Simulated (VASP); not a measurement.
CrO2, 3 atoms in the cell. The cell holds a slab with vacuum, 3 atoms: a = 2.727 Å, b = 2.727 Å, c = 28.467 Å, α = 90.00°, β = 90.00°, γ = 120.00°. The cell was built by a generator and needn't be a form met in nature.

- Program: VASP 6.6.1
- Task: single point
- Functional: PBE
- Potentials or basis: VASP PAW PBE potentials, release 64 (Cr_pv, O)
- Cutoff: 520 eV
- k mesh: 9 × 9 × 1
- Occupations: fermi-dirac, width 0.02 eV
- Spin: no spin polarisation
- Dipole correction: yes
- Further INCAR settings: ALGO = Normal; EDIFF = 1e-06; NBANDS = 19

Potentials or basis: VASP PAW PBE potentials, release 64 (Cr_pv, O).

The run is started by

```sh
$ cat potpaw_PBE.64/Cr_pv/POTCAR potpaw_PBE.64/O/POTCAR > POTCAR
$ mpirun -np 1 vasp_std > vasp.out
```

Hardware: 1 thread of AMD EPYC 9R45 96-Core Processor (Zen 5) (shared host).

Question: Estimate the wall time of this run.

Answer: Wall time 36 s on 1 thread of AMD EPYC 9R45 96-Core Processor (Zen 5) (shared host), peak memory 0.25 GiB. Counts: scf iterations 25, k points 12.
